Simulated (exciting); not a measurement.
# TlB (F-43m) in exciting: reference runs

Aim: a first look at TlB with PBE, on the cell as given.

Everything below comes from runs of exciting sodium. Logs are shortened: lines on timing, memory, paths and dates and some standing lists are left out, and cuts for length are marked.

## 1. The structure

The structure is cubic, space group F-43m (No. 216). The conventional cell has a = 5.825 Å, b = 5.825 Å, c = 5.825 Å, α = 90.00°, β = 90.00°, γ = 90.00°. Tl (site symmetry -43m) has 4 B at 2.52 Å as nearest neighbours. B (site symmetry -43m) has 4 Tl at 2.52 Å as nearest neighbours.

The cell was built by a generator and needn't be a form met in nature.

## 2. Single point, PBE

input.xml

```xml
<input>
  <title>TlB</title>
  <structure speciespath="./" tshift="false">
    <crystal scale="1">
      <basevect>0.000000000000 5.503418816979 5.503418816979</basevect>
      <basevect>5.503418816979 0.000000000000 5.503418816979</basevect>
      <basevect>5.503418816979 5.503418816979 0.000000000000</basevect>
    </crystal>
    <species speciesfile="Tl.xml" rmt="2.3">
      <atom coord="0.750000000000 0.750000000000 0.750000000000"/>
    </species>
    <species speciesfile="B.xml" rmt="1.45">
      <atom coord="0.000000000000 0.000000000000 0.000000000000"/>
    </species>
  </structure>
  <groundstate do="fromscratch" ngridk="8 8 8" rgkmax="7" gmaxvr="14" lmaxapw="10" lmaxmat="10" lmaxvr="8" xctype="GGA_PBE" stype="Fermi Dirac" swidth="0.00183747" nempty="10" ValenceRelativity="iora*" epsengy="1e-05" epspot="1e-05" maxscl="60" tforce="true" outputlevel="normal"/>
</input>
```

Potentials or basis: all-electron LAPW+lo, shipped species files, valence relativity iora*.

Command:

```sh
OMP_NUM_THREADS=1 exciting_smp
```

INFO.OUT:

```text
================================================================================
EXCITING SODIUM started
All units are atomic (Hartree, Bohr, etc.)
================================================================================

********************************************************************************
* Ground-state run starting from atomic densities                              *
********************************************************************************

++++++++++++++++++++++++++++++++++++++++++++++++++++++++++++++++++++++++++++++++
+ Starting initialization                                                      +
++++++++++++++++++++++++++++++++++++++++++++++++++++++++++++++++++++++++++++++++

 Lattice vectors (cartesian) :
      0.0000000000      5.5034188170      5.5034188170
      5.5034188170      0.0000000000      5.5034188170
      5.5034188170      5.5034188170      0.0000000000

 Reciprocal lattice vectors (cartesian) :
     -0.5708438260      0.5708438260      0.5708438260
      0.5708438260     -0.5708438260      0.5708438260
      0.5708438260      0.5708438260     -0.5708438260

 Unit cell volume                           :     333.3709010758
 Brillouin zone volume                      :       0.7440667816

 Species :    1 (Tl)
     parameters loaded from                 :    Tl.xml
     name                                   :    thallium
     nuclear charge                         :     -81.00000000
     electronic charge                      :      81.00000000
     atomic mass                            :  372567.96410000
     muffin-tin radius                      :       2.30000000
     # of radial points in muffin-tin       :     450

     atomic positions (lattice) :
       1 :   0.75000000  0.75000000  0.75000000

 Species :    2 (B)
     parameters loaded from                 :    B.xml
     name                                   :    boron
     nuclear charge                         :      -5.00000000
[... 64 lines left out ...]
+ Self-consistent loop started                                                 +
++++++++++++++++++++++++++++++++++++++++++++++++++++++++++++++++++++++++++++++++
 Density and potential initialised from atomic data

++++++++++++++++++++++++++++++++++++++++++++++++++++++++++++++++++++++++++++++++
+ SCF iteration number :    1                                                  +
++++++++++++++++++++++++++++++++++++++++++++++++++++++++++++++++++++++++++++++++
 Total energy                               :    -20300.91411519
 _______________________________________________________________
 Fermi energy                               :         0.12735803
 Kinetic energy                             :     23548.32929390
 Coulomb energy                             :    -43463.50089252
 Exchange energy                            :      -380.61710516
 Correlation energy                         :        -5.12541141
[... 676 lines left out ...]
 RMS change in effective potential (target) :  0.407470E-06  ( 0.100000E-04)
 Absolute change in total energy   (target) :  0.731970E-05  ( 0.100000E-04)
 Charge distance                   (target) :  0.391607E-08  ( 0.100000E-04)
 Abs. change in max-nonIBS-force   (target) :   0.00000      ( 0.500000E-04)

++++++++++++++++++++++++++++++++++++++++++++++++++++++++++++++++++++++++++++++++
| Convergency criteria checked for the last 2 iterations                       +
| Convergence targets achieved. Performing final SCF iteration                 +
++++++++++++++++++++++++++++++++++++++++++++++++++++++++++++++++++++++++++++++++
 Total energy                               :    -20313.30560788
 _______________________________________________________________
 Fermi energy                               :         0.14554138
 Kinetic energy                             :     23538.99296033
 Coulomb energy                             :    -43466.41251388
 Exchange energy                            :      -380.75458097
 Correlation energy                         :        -5.13147336

 DOS at Fermi energy (states/Ha/cell)       :        37.25243036

 Electron charges :
     core                                   :        64.00000000
     core leakage                           :         0.00144730
     valence                                :        22.00000000
     interstitial                           :         4.68184935
     charge in muffin-tin spheres :
                  atom     1    Tl          :        78.35251324
                  atom     2     B          :         2.96563740
     total charge in muffin-tins            :        81.31815065
     total charge                           :        86.00000000

++++++++++++++++++++++++++++++++++++++++++++++++++++++++++++++++++++++++++++++++
+ Self-consistent loop stopped                                                 +
++++++++++++++++++++++++++++++++++++++++++++++++++++++++++++++++++++++++++++++++
 STATE.OUT is written

--------------------------------------------------------------------------------
- Writing atomic positions and forces                                          -
--------------------------------------------------------------------------------

 Atomic positions (lattice) :
 atom     1  Tl  :     0.75000000    0.75000000    0.75000000
 atom     2   B  :     0.00000000    0.00000000    0.00000000

 Total atomic forces including IBS (cartesian) :
 atom     1  Tl  :    -0.00000000    0.00000000    0.00000000
 atom     2   B  :     0.00000000   -0.00000000    0.00000000

 Atomic force components including IBS (cartesian) :
 atom     1  Tl  :     0.00000000   -0.00000000   -0.00000000   HF force
                 :    -0.00000000    0.00000000   -0.00000000   core correction
                 :    -0.00000000    0.00000000    0.00000000   IBS correction
 atom     2   B  :    -0.00000000    0.00000000    0.00000000   HF force
                 :     0.00000000   -0.00000000    0.00000000   core correction
                 :     0.00000000   -0.00000000   -0.00000000   IBS correction

********************************************************************************
* Groundstate module stopped                                                   *
********************************************************************************

================================================================================
| EXCITING SODIUM stopped                                                      =
================================================================================
```

Wall time 5.7 min (1 thread of Intel Xeon 6975P-C (Granite Rapids), shared host); peak memory 0.16 GiB.

Results:

```
Free energy                                       : -552753.2171 eV
Band gap on the k mesh                            : none (metal or under the smearing width)
All electrons inside the program's atomic spheres : Tl 78.35; B 2.97 (radii Tl 2.3, B 1.45 bohr)
```

Levels at points of the mesh, in eV from the Fermi level:
| k point | band 8 | band 9 | band 10 | band 11 | band 12 | band 13 | band 14 | band 15 |
| --- | --- | --- | --- | --- | --- | --- | --- | --- |
| (0.00, 0.00, 0.00) | -10.78 | -9.34 | 2.02 | 2.06 | 2.06 | 2.06 | 6.13 | 6.13 |
| (0.50, 0.00, 0.00) | -10.74 | -6.97 | -4.47 | 0.95 | 0.95 | 2.73 | 6.96 | 6.96 |
| (0.50, 0.50, 0.00) | -10.71 | -5.49 | -5.21 | -0.55 | -0.55 | 3.57 | 3.60 | 9.05 |

Caveat: the log's total energy holds no entropy term; the free energy is that total less TS from the occupations. Spin-orbit coupling is left out, which matters for the levels of Tl.
